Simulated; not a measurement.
**Te2Pt (1T (CdI2) bulk type): optical response by level**

How does Te2Pt (1T (CdI2) bulk type) absorb light if electrons and holes don't interact? Plan: optics with PBE on 6×6×4; optics with r2SCAN on 6×6×4; optics with LDA on 6×6×4.

Program: an electronic-structure code. Level of theory: plane waves, PAW; no local fields, no excitons. These are calculated values, not measurements.

1 further run of the same task is left out (it didn't finish).

### 1 The structure to begin with

It takes space group P-3m1 (No. 164, trigonal). The conventional cell has a = 4.038 Å, b = 4.038 Å, c = 5.311 Å, α = 90.00°, β = 90.00°, γ = 120.00°. Pt (site symmetry -3m) has 6 Te at 2.70 Å as nearest neighbours. Te (site symmetry 3m) has 3 Pt at 2.70 Å as nearest neighbours.

Coordinates:

```cif
data_structure
_symmetry_space_group_name_H-M 'P-3m1'
_symmetry_Int_Tables_number 164
_cell_length_a 4.0382
_cell_length_b 4.0382
_cell_length_c 5.3110
_cell_angle_alpha 90.000
_cell_angle_beta 90.000
_cell_angle_gamma 120.000
_cell_volume 75.00
loop_
_atom_site_label
_atom_site_type_symbol
_atom_site_symmetry_multiplicity
_atom_site_Wyckoff_symbol
_atom_site_fract_x
_atom_site_fract_y
_atom_site_fract_z
_atom_site_occupancy
Pt1 Pt 1 a 0.00000 0.00000 0.00000 1
Te1 Te 2 d 0.33333 0.66667 0.25685 1
```

Cell and atoms come from an earlier r2SCAN+rVV10 relaxation. No run includes spin-orbit coupling, which matters for Pt, Te.

### 2 Optics, PBE

input.yaml

```yaml
crystal:
  lattice:
    - [4.0381770501, 0.0, 0.0]
    - [-2.019088525, 3.4971639103, 0.0]
    - [0.0, 0.0, 5.310961571]
  atoms:
    - { symbol: Pt, position: [0.0, 0.0, 0.0] }
    - { symbol: Te, position: [0.3333333333, 0.6666666667, 0.2568463257] }
    - { symbol: Te, position: [0.6666666667, 0.3333333333, 0.7431536743] }
kpoints:
  mp_grid: { grid: [6, 6, 4] }
hamiltonian:
  xc: pbe
scf:
  occupations: { method: fermi_dirac, width: 0.02 }
output:
  optics: { e_range: [0, 12], de: 0.05, sigma: 0.1 }
```

On the command line:

```sh
> dft run input.yaml --threads 4 --pin off --max-ram 3686MiB --backend cpu --events-out ev --progress --plain --runs-dir out
```

The log of the run:

```text
Warning: RAYON_NUM_THREADS=4 ignored (pool sized by the plan → 4); use --threads N
Engine: dft, x86_64-unknown-linux-gnu
Pseudopotentials: kind: paw
Pseudopotential: Pt, paw, valence charge 18, recommended cutoff 420 eV (normal), Pt.paw
Pseudopotential: Te, paw, valence charge 16, recommended cutoff 420 eV (normal), Te.paw
Functional definition: PBE
  parameter kappa = 0.804
  parameter beta = 0.06672455060314922
  exchange = pbe_x(kappa = kappa, mu = beta*pi^2/3)
  correlation = pbe_c(beta = beta)
Crystal: 3 atoms, lattice volume = 75.002 Å³
Basis set: ecut = 420 eV, 1433 PW (Γ)
Bands: 30, of which v1, the nominal top of the filled ones, is band 25 counted from 1 (24 counted from 0)
Symmetry: 12 space group operations
Space group: P-3m1 (ITA 164), of the structure as read, at distance tolerance 4.2e-5 Å
k-points: 24 of 144
Non-local potential: Pt, projectors of the file, l = 0: 3, l = 1: 2, l = 2: 2, l = 3: 1
Non-local potential: Te, projectors of the file, l = 0: 2, l = 1: 2, l = 2: 2, l = 3: 2
PAW form: soft (Blöchl's): semilocal exchange-correlation on the pseudo side does not see the compensation charge
PAW one-centre angular grid: Pt, 590 points (default); XC on 64 Gauss nodes
PAW one-centre angular grid: Te, 590 points (default); XC on 64 Gauss nodes
Initial density: superposition of atomic densities (neutral atoms: chi_scale 0, normalization atom), corrected by the library's trained network
Initial wavefunctions: pseudopotential atomic-orbital guess
Functional: x = pbe(κ = 0.804, μ = 0.2195149727645171), c = pbe(β = 0.06672455060314922)
SCF iter   1: F=—  HF=-26484.079027 eV  |F-HF|=—  |Δ(HF+E_count)|=         —  Δρ=2.99e-3  dr2=6.22e-3  ethr=1.77e-3  ⟨swp⟩=7.0  Hψ=3232  notcnv=0
preconditioner: auto → LDOS  [insulator: Δε(μ)=0.086 eV  Ē_g=8.909 eV  σ=0.020 eV  W_gap=0.78  n_scr=22 (ndim 8)  ℏωp=20.1 eV  f_vac=0.015  D(μ)=0.78/eV (n_scr^D=2)  ε∞_Penn≈6.1  β→1.0]
SCF iter   2: F=—  HF=-26484.080576 eV  |F-HF|=—  |Δ(HF+E_count)|=   1.55e-3  Δρ=2.73e-3  dr2=7.77e-3  ethr=1.24e-5  ⟨swp⟩=3.0  Hψ=1674  notcnv=0  defer=15
SCF iter   3: F=—  HF=-26484.078724 eV  |F-HF|=—  |Δ(HF+E_count)|=   1.85e-3  Δρ=4.95e-4  dr2=2.15e-4  ethr=1.24e-5  ⟨swp⟩=2.1  Hψ=1380  notcnv=0  defer=15
SCF iter   4: F=—  HF=-26484.078677 eV  |F-HF|=—  |Δ(HF+E_count)|=   4.68e-5  Δρ=7.74e-5  dr2=7.78e-6  ethr=4.30e-7  ⟨swp⟩=2.0  Hψ=1157  notcnv=0  defer=15
SCF iter   5: F=—  HF=-26484.078678 eV  |F-HF|=—  |Δ(HF+E_count)|=   6.71e-7  Δρ=2.78e-5  dr2=1.09e-6  ethr=1.56e-8  ⟨swp⟩=2.0  Hψ=1209  notcnv=0  defer=15
SCF iter   6: F=—  HF=-26484.078677 eV  |F-HF|=—  |Δ(HF+E_count)|=   8.13e-7  Δρ=4.97e-6  dr2=2.50e-8  ethr=2.18e-9  ⟨swp⟩=2.0  Hψ=1198  notcnv=0  defer=15
SCF iter   7: F=—  HF=-26484.078677 eV  |F-HF|=—  |Δ(HF+E_count)|=   1.29e-8  Δρ=1.24e-6  dr2=1.53e-9  ethr=5.00e-11  ⟨swp⟩=3.0  Hψ=1286  notcnv=0  defer=15
SCF iter   8: F=—  HF=-26484.078677 eV  |F-HF|=—  |Δ(HF+E_count)|=   1.14e-9  Δρ=1.97e-7  dr2=1.92e-11  ethr=3.05e-12  ⟨swp⟩=2.2  Hψ=1018  notcnv=0  defer=15
SCF iter   9: F=-26484.078677 eV  HF=-26484.078677 eV  |F-HF|=0.00e0  |Δ(HF+E_count)|=  5.82e-11  Δρ=3.58e-8  dr2=6.13e-13  ethr=1.00e-12  ⟨swp⟩=5.8  Hψ=1991  notcnv=0
SCF 1 converged in 9 iterations: F = -26484.078677 eV  dr2 = 6.13e-13
Optics k sum: 0 of 24 k-points
[...]
SCF converged after 9 iterations
Free energy (F): -26484.078677 eV
Harris-Foulkes:  -26484.078677 eV  (|F-HF|=0.00e0)
Internal energy: -26484.077592 eV  (E = F + TS)
E sigma→0 (E₀):  -26484.078135 eV
Entropy (-TS):   -0.001085 eV (-0.362 meV/atom)
Fermi energy:    13.364174 eV
--- Per-component energies (eV) ---
  E_band       = -716.463400
  E_kinetic    = 1000.927243
  E_local      = -4583.161807  (includes V_loc(G=0)·N_el)
  E_nonlocal   = -421.507100
  E_hartree    = 2424.804388
  E_xc         = -511.636931
  E_vxc        = -512.884370  (∫ρ·V_xc dr)
  E_paw        = -18779.237716  (= ΣΔE_a)
  E_vpaw       = -1049.445986  (= ΣTr[D̂ρ^β])
  E_aug_tail   = -0.000131  (compensation charges beyond the density's cutoff)
  E_ewald      = -5614.265538
  E_smearing   = -0.001085  (= −TS)
  E_closure    = 0.000000  (closes the sum)
  Σ components = -26484.078677   (vs F -26484.078677, Δ=0.00e0)
--- Band table (eV; the first three rows and the last of 24) ---
  k-point 0: bands = ["-85.7483", "-40.0034", "-40.0034", "-39.9268", "-24.1542", "-24.1542", "-24.1439", "-24.1411", "-24.1376", "-24.1376", "-24.1368", "-24.1368", "-24.1326", "-24.1326", "-0.5137", "2.6941", "6.7282", "7.7420", "7.7420", "9.6419", "9.6419", "10.6897", "12.9189", "12.9189", "14.4484", "14.4484", "14.7790", "16.2144", "17.5886", "19.3630"]
  k-point 1: bands = ["-85.7483", "-40.0034", "-40.0034", "-39.9268", "-24.1521", "-24.1521", "-24.1437", "-24.1412", "-24.1404", "-24.1404", "-24.1369", "-24.1369", "-24.1320", "-24.1320", "-0.2462", "1.9422", "7.7179", "7.7809", "7.7809", "9.6270", "9.6270", "10.7682", "12.5595", "12.5595", "13.4243", "15.0083", "15.0083", "16.6965", "18.4956", "19.0109"]
  k-point 2: bands = ["-85.7483", "-40.0034", "-40.0034", "-39.9268", "-24.1483", "-24.1483", "-24.1441", "-24.1441", "-24.1435", "-24.1414", "-24.1376", "-24.1376", "-24.1313", "-24.1313", "0.2646", "1.0708", "7.8209", "7.8209", "8.8005", "9.6139", "9.6139", "11.0757", "11.9267", "12.2911", "12.2911", "15.5671", "15.5671", "17.5234", "18.5406", "18.5406"]
  k-point 23: bands = ["-85.7483", "-40.0056", "-40.0056", "-39.9265", "-24.1491", "-24.1491", "-24.1465", "-24.1429", "-24.1366", "-24.1366", "-24.1358", "-24.1340", "-24.1340", "-24.1336", "1.7369", "1.7369", "7.4460", "7.4460", "7.5052", "9.3595", "9.3595", "9.3705", "9.8978", "10.7273", "10.7273", "15.7059", "15.7059", "19.1043", "19.9358", "19.9358"]
```

Wall time 43 s (4 threads of Intel Xeon 6975P-C (Granite Rapids), shared host); peak memory 0.92 GiB.

optics.tsv begins:

```
# eps2_relative_error = 0.0031
# drude_weight_relative_error = 0.0106
# drude_damping_ev = 0e0
# drude_plasma_energy_squared_ev2(xx yy zz xy xz yz) = 19.475483 19.475483 17.345482 -0.000000 0.000000 -0.000000
# drude_plasma_energy_ev(xx yy zz) = 4.413104 4.413104 4.164791
# f_sum_n_eff(xx yy zz) = 14.835222 14.835222 13.657518 of n_electrons = 50.000000
# n_bands = 30
# valid_up_to_ev = 4.916514
```

The dielectric function from optics.tsv (yy equals xx), one row in 3, cut at 4.9 eV, above which the bands summed leave lines out:

```csv
E (eV),ε₂ xx,ε₂ zz,ε₁ xx,ε₁ zz
0.05,14.51,15.62,-7698.50,-6856.80
0.20,26.60,32.45,-419.52,-380.47
0.35,26.15,25.30,-93.73,-100.75
0.50,42.47,31.07,-15.48,-28.87
0.65,50.09,35.32,2.53,-10.99
0.80,54.24,32.64,1.70,-8.73
0.95,47.96,25.64,-0.25,-4.10
1.10,43.65,21.98,1.44,1.52
1.25,45.08,22.41,1.54,6.15
1.40,42.86,22.94,-5.00,7.20
1.55,37.55,24.82,-7.13,9.64
1.70,34.94,28.78,-8.19,8.07
1.85,32.18,30.36,-10.19,4.41
2.00,29.79,32.03,-12.42,-0.01
2.15,24.72,28.78,-16.46,-8.02
2.30,18.18,22.18,-14.89,-8.81
2.45,15.35,19.59,-13.16,-8.99
2.60,12.53,16.13,-11.74,-9.16
2.75,10.58,13.74,-9.95,-8.05
2.90,9.27,12.46,-8.44,-7.54
3.05,8.21,10.69,-7.12,-7.26
3.20,7.44,9.05,-5.87,-6.46
3.35,6.86,7.84,-4.74,-5.43
3.50,6.44,6.90,-3.63,-4.45
3.65,6.26,6.01,-2.31,-3.28
3.80,7.11,5.54,-1.10,-1.37
3.95,8.12,6.80,-1.26,0.64
4.10,8.46,9.44,-1.80,0.56
4.25,8.19,10.26,-2.49,-1.61
4.40,7.49,9.41,-2.74,-3.16
4.55,6.81,7.98,-2.58,-3.68
4.70,6.42,7.00,-2.11,-3.18
4.85,6.35,6.86,-1.65,-2.76
```

Tallest peaks of ε₂ in the range shown (mean of the periodic axes): 28.6 at 0.20 eV, 48.1 at 0.75 eV, 38.0 at 1.30 eV. The bands are partly filled, so the low end hangs on the mesh and the damping.

### 3 Optics, r2SCAN

Edit input.yaml of step 2 so:

```diff
@@ -12,3 +12,3 @@
 hamiltonian:
-  xc: pbe
+  xc: r2scan
 scf:
@@ -17 +17,5 @@
   optics: { e_range: [0, 12], de: 0.05, sigma: 0.1 }
+  write_density: true
+  write_potential: true
+  elf: true
+  volumetric_format: npy
```

On the command line:

```sh
> dft run input.yaml --threads 4 --pin off --max-ram 3686MiB --backend cpu --events-out ev --progress --plain --runs-dir out
```

The log of the run:

```text
Warning: RAYON_NUM_THREADS=4 ignored (pool sized by the plan → 4); use --threads N
[... 2 set-up lines as earlier in the session ...]
Pseudopotential: Pt, paw, valence charge 18, recommended cutoff 500 eV (meta_gga), Pt.paw
Pseudopotential: Te, paw, valence charge 16, recommended cutoff 500 eV (meta_gga), Te.paw
Functional definition: r2SCAN
  parameter k0 = 0.174
  parameter k1 = 0.065
  parameter a1 = 4.9479
  exchange = r2scan_x(k0 = k0, k1 = k1, a1 = a1)
  correlation = r2scan_c
Crystal: 3 atoms, lattice volume = 75.002 Å³
Basis set: ecut = 500 eV, 1897 PW (Γ), exchange–correlation on 120×120×160 points (64 copies of the dense FFT grid, shifted against one another)
Bands: 30, of which v1, the nominal top of the filled ones, is band 25 counted from 1 (24 counted from 0)
[... 2 set-up lines as earlier in the session ...]
k-points: 24 of 144
[... 3 set-up lines as earlier in the session ...]
PAW frozen core: Pt, regenerated for the run's functional (the file was generated under x = pbe(κ = 0.804, μ = 0.2195149727645171), c = pbe(β = 0.06672455060314922))
PAW frozen core: Te, regenerated for the run's functional (the file was generated under x = pbe(κ = 0.804, μ = 0.2195149727645171), c = pbe(β = 0.06672455060314922))
PAW one-centre angular grid: Pt, 590 points (default); XC on 160 Gauss nodes
PAW one-centre angular grid: Te, 590 points (default); XC on 160 Gauss nodes
[... 2 set-up lines as earlier in the session ...]
Functional: x = r2scan, c = r2scan; τ floored in thin density (d = 2e-4 eV/Å³)
SCF iter   1: F=—  HF=-26527.689558 eV  |F-HF|=—  |Δ(HF+E_count)|=         —  Δρ=5.90e-3  dr2=3.35e-2  dr2_τ=3.42e-2  ethr=1.77e-3  ⟨swp⟩=7.0  Hψ=3225  notcnv=0
preconditioner: auto → LDOS  [insulator: Δε(μ)=0.180 eV  Ē_g=9.443 eV  σ=0.020 eV  W_gap=0.84  n_scr=22 (ndim 8)  ℏωp=20.1 eV  f_vac=0.015  D(μ)=0.59/eV (n_scr^D=2)  ε∞_Penn≈5.5  β→1.0]
SCF iter   2: F=—  HF=-26527.724390 eV  |F-HF|=—  |Δ(HF+E_count)|=   3.48e-2  Δρ=6.09e-3  dr2=4.94e-2  dr2_τ=6.99e-3  ethr=6.71e-5  ⟨swp⟩=3.1  Hψ=1677  notcnv=0  defer=15
SCF iter   3: F=—  HF=-26527.715621 eV  |F-HF|=—  |Δ(HF+E_count)|=   8.77e-3  Δρ=6.47e-4  dr2=3.17e-4  dr2_τ=6.33e-5  ethr=6.71e-5  ⟨swp⟩=3.0  Hψ=1075  notcnv=0  defer=15
SCF iter   4: F=—  HF=-26527.715679 eV  |F-HF|=—  |Δ(HF+E_count)|=   5.73e-5  Δρ=2.34e-4  dr2=5.56e-5  dr2_τ=1.50e-6  ethr=6.35e-7  ⟨swp⟩=2.0  Hψ=1209  notcnv=0  defer=15
SCF iter   5: F=—  HF=-26527.715659 eV  |F-HF|=—  |Δ(HF+E_count)|=   2.00e-5  Δρ=5.99e-5  dr2=3.82e-6  dr2_τ=2.14e-7  ethr=1.11e-7  ⟨swp⟩=2.0  Hψ=1209  notcnv=0  defer=15
SCF iter   6: F=—  HF=-26527.715653 eV  |F-HF|=—  |Δ(HF+E_count)|=   5.45e-6  Δρ=1.04e-5  dr2=7.56e-8  dr2_τ=1.24e-8  ethr=7.64e-9  ⟨swp⟩=2.0  Hψ=1210  notcnv=0  defer=15
SCF iter   7: F=—  HF=-26527.715653 eV  |F-HF|=—  |Δ(HF+E_count)|=   2.02e-9  Δρ=3.04e-6  dr2=4.25e-9  dr2_τ=2.72e-10  ethr=1.51e-10  ⟨swp⟩=2.0  Hψ=1209  notcnv=0  defer=15
SCF iter   8: F=—  HF=-26527.715653 eV  |F-HF|=—  |Δ(HF+E_count)|=   7.68e-9  Δρ=5.42e-7  dr2=1.69e-10  dr2_τ=9.61e-12  ethr=8.49e-12  ⟨swp⟩=2.4  Hψ=1097  notcnv=0  defer=15
SCF iter   9: F=-26527.715653 eV  HF=-26527.715653 eV  |F-HF|=0.00e0  |Δ(HF+E_count)|=  3.20e-10  Δρ=8.37e-8  dr2=4.03e-12  dr2_τ=3.57e-13  ethr=1.00e-12  ⟨swp⟩=5.1  Hψ=2805  notcnv=0
SCF 1 converged in 9 iterations: F = -26527.715653 eV  dr2 = 4.03e-12
Optics k sum: 0 of 24 k-points
[...]
SCF converged after 9 iterations
Free energy (F): -26527.715653 eV
Harris-Foulkes:  -26527.715653 eV  (|F-HF|=0.00e0)
Internal energy: -26527.714861 eV  (E = F + TS)
E sigma→0 (E₀):  -26527.715257 eV
Entropy (-TS):   -0.000792 eV (-0.264 meV/atom)
Fermi energy:    13.266848 eV
--- Per-component energies (eV) ---
  E_band       = -760.778836
  E_kinetic    = 1000.006088
  E_local      = -4586.158758  (includes V_loc(G=0)·N_el)
  E_nonlocal   = -419.798246
  E_hartree    = 2427.007114
  E_xc         = -481.549580
  E_vxc        = -562.780018  (∫ρ·V_xc dr)
  E_paw        = -18853.294230  (= ΣΔE_a)
  E_vpaw       = -1081.480215  (= ΣTr[D̂ρ^β])
  E_aug_tail   = 0.000072  (compensation charges beyond the density's cutoff)
  E_vtau       = 35.417981  (kinetic-family band-sum trace: ∫τ·v_τ [+ j·A + Jᵃ·Aᵃ] dr)
  E_ewald      = -5614.265538
  E_core_change = 0.338216  (= ΣΔE_core)
  E_smearing   = -0.000792  (= −TS)
  E_closure    = -0.000000  (closes the sum)
  Σ components = -26527.715653   (vs F -26527.715653, Δ=0.00e0)
--- Band table (eV; the first three rows and the last of 24) ---
  k-point 0: bands = ["-88.0682", "-41.7115", "-41.7115", "-41.6301", "-25.2160", "-25.2160", "-25.2004", "-25.1973", "-25.1968", "-25.1968", "-25.1953", "-25.1953", "-25.1892", "-25.1892", "-1.1983", "2.2192", "6.2853", "7.3242", "7.3242", "9.2742", "9.2742", "10.3685", "12.7125", "12.7125", "14.3588", "14.3588", "14.7017", "16.4701", "17.9803", "19.5686"]
  k-point 1: bands = ["-88.0682", "-41.7115", "-41.7115", "-41.6301", "-25.2137", "-25.2137", "-25.2002", "-25.1981", "-25.1981", "-25.1974", "-25.1973", "-25.1973", "-25.1882", "-25.1882", "-0.9164", "1.4067", "7.3313", "7.3666", "7.3666", "9.2584", "9.2584", "10.4739", "12.3342", "12.3342", "13.3714", "14.9477", "14.9477", "16.9513", "18.8101", "19.1792"]
  k-point 2: bands = ["-88.0682", "-41.7115", "-41.7115", "-41.6301", "-25.2101", "-25.2101", "-25.2018", "-25.2018", "-25.1999", "-25.1979", "-25.1979", "-25.1976", "-25.1875", "-25.1875", "-0.3780", "0.4791", "7.4106", "7.4106", "8.4243", "9.2444", "9.2444", "10.8900", "11.7981", "12.0513", "12.0513", "15.5342", "15.5342", "17.7655", "18.6743", "18.6743"]
  k-point 23: bands = ["-88.0681", "-41.7141", "-41.7141", "-41.6298", "-25.2089", "-25.2089", "-25.2077", "-25.2029", "-25.1948", "-25.1948", "-25.1936", "-25.1905", "-25.1899", "-25.1899", "1.1851", "1.1851", "7.0599", "7.0599", "7.0760", "9.0461", "9.0461", "9.0707", "9.5215", "10.4007", "10.4007", "15.6956", "15.6956", "19.3001", "20.3113", "20.3113"]
```

It took 47 s on 4 threads of Intel Xeon 6975P-C (Granite Rapids), shared host; peak memory 1.1 GiB.

optics.tsv begins:

```
# eps2_relative_error = 0.0023
# drude_weight_relative_error = 0.0147
# drude_damping_ev = 0e0
# drude_plasma_energy_squared_ev2(xx yy zz xy xz yz) = 17.079539 17.079539 15.875407 0.000000 0.000000 -0.000000
# drude_plasma_energy_ev(xx yy zz) = 4.132740 4.132740 3.984395
# f_sum_n_eff(xx yy zz) = 15.401157 15.401157 14.097412 of n_electrons = 50.000000
# n_bands = 30
# valid_up_to_ev = 5.151495
```

The dielectric function from optics.tsv (yy equals xx), one row in 7 (narrow peaks fall between the rows), cut at 5.2 eV, above which the bands summed leave lines out:

```tsv
E (eV)	ε₂ xx	ε₂ zz	ε₁ xx	ε₁ zz
0.05	12.56	16.56	-6755.60	-6280.70
0.40	17.58	14.48	-49.45	-61.50
0.75	43.50	29.88	18.80	3.42
1.10	44.59	24.51	3.13	-0.21
1.45	40.70	19.45	-1.62	6.32
1.80	32.16	24.92	-5.26	9.20
2.15	27.48	28.67	-9.79	2.19
2.50	16.62	20.21	-12.46	-7.04
2.85	11.32	14.39	-9.83	-7.72
3.20	8.23	10.65	-7.02	-6.85
3.55	6.45	7.57	-4.59	-5.14
3.90	5.64	5.48	-2.09	-3.06
4.25	7.46	6.25	-0.77	0.83
4.60	7.49	9.24	-2.11	-1.68
4.95	6.16	6.73	-2.15	-2.89
```

Tallest peaks of ε₂ in the range shown (mean of the periodic axes): 46.5 at 0.90 eV, 34.6 at 1.35 eV, 29.7 at 1.80 eV.

(Continued in part 2 of 2.)
